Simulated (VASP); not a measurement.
Crystal: GaF.

```
CELL_PARAMETERS angstrom
0.00000 2.57696 2.57696
2.57696 0.00000 2.57696
2.57696 2.57696 0.00000
ATOMIC_POSITIONS crystal
Ga 0.25000 0.25000 0.25000
F 0.00000 0.00000 0.00000
```

The cell was built by a generator and needn't be a form met in nature.

* Program: VASP 6.6.1
* Task: relaxation of cell and atoms
* Functional: HF
* Potentials or basis: VASP PAW PBE potentials, release 64 (Ga_d, F)
* Cutoff: 600 eV
* k mesh: 5 × 5 × 5
* Occupations: fermi-dirac, width 0.05 eV
* Spin: no spin polarisation

At the start: pressure 22.1 GPa; volume 17.11 Å³/atom.

**Question.** Where does the relaxation end?

**Answer.** Over 4 steps the energy falls by 437.9 meV/atom and the volume is 25.82 Å³/atom (+50.9 %); space group F-43m (No. 216, to 0.05 Å).

Step by step:
| step | energy change (eV) | largest force (eV/Å) | pressure (GPa) | volume (Å³) |
| --- | --- | --- | --- | --- |
| 1 | 0.0000 | 0.0000 | 22.13 | 34.23 |
| 2 | -0.8399 | 0.0000 | 2.75 | 47.32 |
| 3 | -0.8728 | 0.0000 | 0.72 | 50.39 |
| 4 | -0.8758 | 0.0000 | 0.03 | 51.63 |

Final structure:
```
Ga F
1.0
     0.00000    2.95548    2.95548
     2.95548    0.00000    2.95548
     2.95548    2.95548    0.00000
Ga F
1 1
Direct
  0.25000 0.25000 0.25000
  0.00000 0.00000 0.00000
```

Caveat: the k mesh is coarse (spacing up to 0.42 Å⁻¹), so the values aren't converged, least of all with exact exchange; the volume moved by over 15 % at a fixed basis, so the end points are rough; the PAW data sets were made with another functional, which shifts forces and pressure a little.

Cost: the HF cell relaxation behind this (2 atoms in its input) took 45 min of wall time on one MPI rank of AMD EPYC 7R13 (Zen 3). Launch command: `mpirun -np 1 vasp_std > vasp.out`. The host was shared, so the time is rough.
